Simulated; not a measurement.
A crystal relaxed with r2SCAN has space group I-42m (No. 121) and a = 4.919 Å, c = 9.453 Å.

```tsv
atom	site	x	y	z
N	2a	0.0000	0.0000	0.0000
B	8i	0.3173	0.3173	0.3940
Xx	4d	0.5000	0.0000	0.2500
Xx	2b	0.5000	0.5000	0.0000
```

r2SCAN gives an indirect gap of 0.67 eV, from X to Γ–M (0.32 of the way from Γ); the least direct gap is 0.75 eV at X. The HSE06 gap is indirect, 1.01 eV (X to Γ–M (0.32 of the way from Γ)), below the direct gap of 1.14 eV at X. With PBE the valence top lies at X and the conduction bottom at Γ–M (0.30 of the way from Γ), 0.46 eV higher; the smallest vertical gap, at X, is 0.59 eV. Meshes: r2SCAN 8×8×8, HSE06 4×4×4, PBE 8×8×8.

Task: Which element is Xx?
A. Sb
B. Ta
C. As
D. Bi

Result: A. Xx is Sb: an ordered 8-atom cell of B4Sb3N on the zincblende lattice (I-42m). Around N lie 4 B at 1.62 Å; around B lie 1 N at 1.62 Å and 3 Sb at 2.26–2.42 Å; around Sb lie 4 B at 2.26 Å; around Sb lie 4 B at 2.42 Å.

No spin polarisation and no zero-point or thermal motion; the cell was built from a prototype and may be hypothetical.

Spin-orbit coupling is left out, which matters wherever the heavy atoms make up the band edges.

Where an edge lies off the special points, it is a point of the mesh or the k point where a search put PBE's edge or least direct gap, reused for the other functionals, whose own edges may lie a little apart.

The meshes of the hybrids are coarse, so their gaps aren't converged to the digits shown.

Run times: 6 timed runs behind this (inputs of 8 atoms) took 13 s to 1.7 min of wall time each (median 47 s), on 4 threads of Arm Neoverse V1. For example: PBE band structure, 13 s; r2SCAN single point, 16 s; r2SCAN relaxation, 31 s; PBE relaxation, 64 s; HSE06 single point, 1.7 min. Each time covers all that its run computed. The hosts were shared, so the times are rough. The program was a development build.
